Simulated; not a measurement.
CaF2: the effect of screening

CaF2:

```xyz
3
Lattice="3.8726 0.0000 0.0000 -1.9363 3.3538 0.0000 0.0000 0.0000 2.9472" Properties=species:S:1:pos:R:3 pbc="T T T"
Ca    0.0000    0.0000    0.0000
F     0.0000    2.2359    1.4736
F     1.9363    1.1179    1.4736
```

The cell was built by a generator and needn't be a form met in nature.

Alike in all runs:

```yaml
Program: an electronic-structure code
Task: single point
Functional: HSE06 form with a typed share of exact exchange
Potentials_or_basis: built-in PAW
Cutoff: "420 eV (not typed: the program's choice for these potentials)"
k_mesh: 4 × 4 × 5
Occupations: fermi-dirac, width 0.05 eV
Spin: no spin polarisation
Screening_1/Å: 0.3
Share_of_exact_exchange: 0.25
```

Task: One run gave: gap on the mesh 5.62 eV. Which screening did it use?
A. 0.15
B. 0.3
C. 0.1
D. 0.2

Result: A.

| screening | gap on the mesh (eV) |
| --- | --- |
| 0.1 | 5.81 |
| 0.15 | 5.62 |
| 0.2 | 5.45 |
| 0.3 | 5.13 |

Caveats: all runs use coarse meshes; odd divisions of the mesh miss points on the zone boundary, where band edges often lie, so the gap on the mesh can be too wide.

A k mesh can miss the band edges.

Cost: 4 timed runs behind this (inputs of 3 atoms) took 7.5 to 8.4 s of wall time each, on 2 threads of Intel Xeon Platinum 8223CL (Skylake/Cascade Lake). Launch command: `dft run input.yaml --threads 2 --pin off --max-ram 5632MiB --backend cpu --events-out ev --progress --plain --runs-dir out`. The hosts were shared, and the program was a development build.
